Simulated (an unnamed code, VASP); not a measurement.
# One calculation of B9N11, two programs

```
B N
1.0
     7.53000    0.00000    0.00000
    -3.76500    6.52117    0.00000
     0.00000    0.00000   12.00000
B N
9 11
Direct
  0.99981 0.99879 0.07348
  0.99980 0.33214 0.07392
  0.99981 0.66543 0.07354
  0.33315 0.99877 0.07376
  0.33313 0.33212 0.07360
  0.33313 0.66547 0.07350
  0.66645 0.99878 0.07350
  0.66651 0.33212 0.07364
  0.66648 0.66544 0.07258
  0.22203 0.10990 0.07378
  0.22204 0.44324 0.07382
  0.22202 0.77656 0.07370
  0.55537 0.10990 0.07375
  0.55538 0.44326 0.07321
  0.55538 0.77654 0.07283
  0.88869 0.10988 0.07382
  0.88870 0.44324 0.07371
  0.88866 0.77655 0.07295
  0.63741 0.75511 0.35576
  0.72110 0.67015 0.34949
```

Alike in both runs: functional PBE; dispersion D3(BJ); k mesh 2 × 2 × 1; occupations fermi-dirac, width 0.02 eV; no spin polarisation.

The unnamed code relaxed the structure, and its values are those at the end. VASP's run is a single point on that final structure, the one shown.

```csv
,VASP,unnamed code
version,VASP 6.6.1,unnamed code
potentials or method,"VASP PAW PBE potentials, release 64 (B, N)","scalar-relativistic, plane waves, PAW"
plane-wave cutoff (eV),520,420
valence electrons in the cell,82,82
```

The unnamed code gave:

| Quantity | Value |
| --- | --- |
| gap on the k mesh at the Fermi level (eV) | 3.82 |
| rms of the force components (eV/Å) | 0.001 |
| dispersion energy (meV/atom) | -76.1 |

Question: Estimate VASP's values.

Answer: gap on the k mesh at the Fermi level (eV): 3.82; rms of the force components (eV/Å): 0.317; dispersion energy (meV/atom): -76.1.

One of these differences is far larger than is usual between the two programs; its cause wasn't traced. The unnamed code warned: «xc_potential_rough_in_thin_density».

Caveats: the k mesh is coarse (spacing up to 0.48 Å⁻¹), so the values aren't converged; the standard files for N, O and F lose accuracy on very short bonds. Expect the measured gap to be larger: semilocal functionals such as PBE lack the derivative discontinuity.

Time and hardware:

|  | unnamed code | VASP |
| --- | --- | --- |
| wall time | 143 s | not given |
| run on | 1 thread | 1 core |
| processor | Arm Neoverse V1 | AMD EPYC 7571 |
| launch command | `dft run input.yaml --threads 1 --pin off --max-ram 3072MiB --backend cpu --events-out ev --progress --plain --runs-dir out` | `mpirun -np 1 vasp_std > vasp.out` |

Each time is that of a single run on a host shared with other jobs, which can slow it. The unnamed code's time covers its whole relaxation, of 18 steps. The unnamed code was a development build. These times show the scale of the cost.
